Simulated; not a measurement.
**5 guesses for Yb₂Zr and where they end**

All numbers below come from an electronic-structure code, DFT PBE, scalar-relativistic, plane waves, PAW. Settings: cutoff 420 eV, Γ-centred meshes spaced at most about 0.3 Å⁻¹, and about 0.25 Å⁻¹ or finer for metals (2π included), Gaussian smearing. Collinear spin in cells that started with moments and kept them past the coarse steps, no spin elsewhere.

Each guess was relaxed in cell and atoms at zero pressure, within the symmetry of its start. These are static total energies at zero pressure. Coordination counts all near atoms (those within 1.25 times the shortest distance at each site; a plus sign parts nearer from farther groups; a slash parts the counts of unlike sites).

```
guess    made from  start group  V start (Å³/atom)                  end group  V end (Å³/atom)  coordination at the end  gap on mesh (eV)  largest moment (μB)  E over the lowest end (meV/atom)
    1   HoCd2 type       P6/mmm               21.0                     P6/mmm             27.6             Yb 11, Zr 14                 0                    -                                 0
    2  random cell       P4/mmm               20.3                          ?                ?                        ?                 ?                    ?                                 ?
    3   BaCl2 type        Fm-3m               22.3           Fm-3m (fluorite)             35.1             Yb 4+6, Zr 8                 0                    -                               616
    4   CeAl2 type        Fd-3m               22.4  Fd-3m (cubic Laves (C15))             28.9            Yb 6+6, Zr 16                 0                  1.0                               326
    5   DyTe2 type       P4/nmm               19.6             P4/nmm (Cu2Sb)             29.5         Yb 5+4/8+4, Zr 9                 0                    -                               214
```

Guess 2 as it starts:

```cif
data_structure
_symmetry_space_group_name_H-M 'P4/mmm'
_symmetry_Int_Tables_number 123
_cell_length_a 3.4649
_cell_length_b 3.4649
_cell_length_c 5.0718
_cell_angle_alpha 90.000
_cell_angle_beta 90.000
_cell_angle_gamma 90.000
_cell_volume 60.89
loop_
_atom_site_label
_atom_site_type_symbol
_atom_site_symmetry_multiplicity
_atom_site_Wyckoff_symbol
_atom_site_fract_x
_atom_site_fract_y
_atom_site_fract_z
_atom_site_occupancy
Yb1 Yb 1 b 0.00000 0.00000 0.50000 1
Yb2 Yb 1 c 0.50000 0.50000 0.00000 1
Zr1 Zr 1 a 0.00000 0.00000 0.00000 1
```

Problem. Fill in the missing row: what does this guess relax into, and where does it rank?

Solution. It ends in space group P4/mmm (No. 123), with a = 4.153 Å, c = 6.035 Å, 34.7 Å³/atom and no gap, without spin. It lies 0.55 eV/atom over the lowest end, above guess 4 and below guess 3. Counting all near atoms, this end has Yb 2/4, Zr 6 and the lowest (guess 1) has Yb 11, Zr 14.

```yaml
crystal:
  lattice:
    - [4.15334, 0.00000, 0.00000]
    - [0.00000, 4.15334, 0.00000]
    - [0.00000, 0.00000, 6.03496]
  atoms:
    - { symbol: Yb, position: [0.00000, 0.00000, 0.50000] }
    - { symbol: Yb, position: [0.50000, 0.50000, 0.00000] }
    - { symbol: Zr, position: [0.00000, 0.00000, 0.00000] }
```

Energies over the elements count from the elements' standard structures at the same level, with no fitted energy shifts.

Problem. Is the lowest end bound against the elements?

Solution. No: its formation energy is +0.25 eV/atom. The separate elements lie lower, so it is unstable against them.

The 4f shell of Yb is treated without a Hubbard U. Another magnetic order may lie lower. Trial moments died out on the coarse mesh in P6/mmm, P4/nmm, P4/mmm and Fm-3m; another magnetic start might hold. Cells relaxed within their symmetry can be saddle points. A lower structure may well exist outside this small set. Some types were kept out of the candidates beforehand, so the set may lack a known form.

Wall-clock times with 3 to 6 atoms in the input, where recorded: PBE single point (8 runs), 4.3 to 99 s each; PBE cell relaxation (5 runs), 76 s to 4.3 min each. They ran on one thread of Intel Xeon. Launch command: `dft run input.yaml --threads 1 --pin off --max-ram 2560MiB --backend cpu --events-out ev --progress --plain --runs-dir out`. The times give a sense of scale, and aren't a controlled comparison. The hosts were shared with other jobs. The program was a development build.
